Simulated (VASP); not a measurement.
A VASP 6.6.1 single-point calculation on Na2S

INCAR

```
NBANDS = 17
LASPH = .TRUE.
NSW = 0
NELM = 120
PREC = Accurate
NELMIN = 8
EDIFF = 1E-7
IBRION = -1
GGA = PE
ISIF = 2
ENCUT = 520
LWAVE = .FALSE.
LCHARG = .FALSE.
SIGMA = 0.005
LREAL = .FALSE.
ISMEAR = 0
```

KPOINTS

```
KPOINTS created by Atomic Simulation Environment
0
Gamma
8 8 8
0 0 0
```

POSCAR

```
S  Na
 1.0000000000000000
     0.0000000000000000    3.2554324508155394    3.2554324508155394
     3.2554324508155394   -0.0000000000000000    3.2554324508155394
     3.2554324508155394    3.2554324508155394   -0.0000000000000000
 S   Na
   1   2
Cartesian
 -0.0000000000000000  0.0000000000000000  0.0000000000000000
  1.6277162254077697  1.6277162254077697  1.6277162254077697
  4.8831486762233096  4.8831486762233087  4.8831486762233087
```

The recommended PBE PAW datasets give the neutral cell 20 valence electrons.

Command

```
mpirun -np 1 vasp_std
```

Task: Predict the outcome of this run.

Result: It converged. Results: gap between bands v and c on the k mesh 2.53 eV; least direct gap on the k mesh 2.53 eV; pressure 0.8 GPa. Band v is the last that the valence electrons fill when counted band by band, and c is the next.

OSZICAR

```
N       E                     dE             d eps       ncg     rms          rms(c)
DAV:   1     0.151296038937E+03    0.15130E+03   -0.10254E+04   986   0.121E+03
DAV:   2     0.446779776663E+00   -0.15085E+03   -0.14713E+03  1044   0.327E+02
DAV:   3    -0.106028523218E+02   -0.11050E+02   -0.10986E+02  1211   0.882E+01
DAV:   4    -0.108148637723E+02   -0.21201E+00   -0.21172E+00  1212   0.129E+01
DAV:   5    -0.108186079171E+02   -0.37441E-02   -0.37435E-02  1330   0.172E+00    0.372E+00
DAV:   6    -0.100136957495E+02    0.80491E+00   -0.15921E+00  1331   0.554E+00    0.295E+00
DAV:   7    -0.996048881660E+01    0.53207E-01   -0.24496E-01  1163   0.208E+00    0.196E+00
DAV:   8    -0.997013722293E+01   -0.96484E-02   -0.19553E-02  1056   0.113E+00    0.611E-01
DAV:   9    -0.997021738379E+01   -0.80161E-04   -0.44491E-04  1308   0.128E-01    0.670E-01
DAV:  10    -0.997235767368E+01   -0.21403E-02   -0.22732E-03  1019   0.333E-01    0.911E-01
DAV:  11    -0.997181753910E+01    0.54013E-03   -0.56626E-04  1071   0.129E-01    0.555E-01
DAV:  12    -0.997161167939E+01    0.20586E-03   -0.17241E-04  1212   0.764E-02    0.414E-01
DAV:  13    -0.997143525105E+01    0.17643E-03   -0.25371E-04  1207   0.540E-02    0.216E-01
DAV:  14    -0.997141516710E+01    0.20084E-04   -0.24177E-05  1118   0.211E-02    0.140E-01
DAV:  15    -0.997139727606E+01    0.17891E-04   -0.26258E-05  1264   0.175E-02    0.782E-02
DAV:  16    -0.997139366708E+01    0.36090E-05   -0.44416E-06  1292   0.808E-03    0.460E-02
DAV:  17    -0.997139166507E+01    0.20020E-05   -0.54896E-06  1223   0.788E-03    0.143E-02
DAV:  18    -0.997139162954E+01    0.35532E-07   -0.58838E-07  1136   0.304E-03
   1 F= -.99713916E+01 E0= -.99713916E+01  d E =-.435609E-89
```

On sound settings PBE gives a gap of 2.53 eV on its mesh and a pressure of 0.8 GPa for the intended cell.

Time and hardware: the VASP run behind this (3 atoms in its input) took 39 s (wall time) on one MPI rank of Intel Xeon Platinum 8488C. The host was shared, so the time is rough.
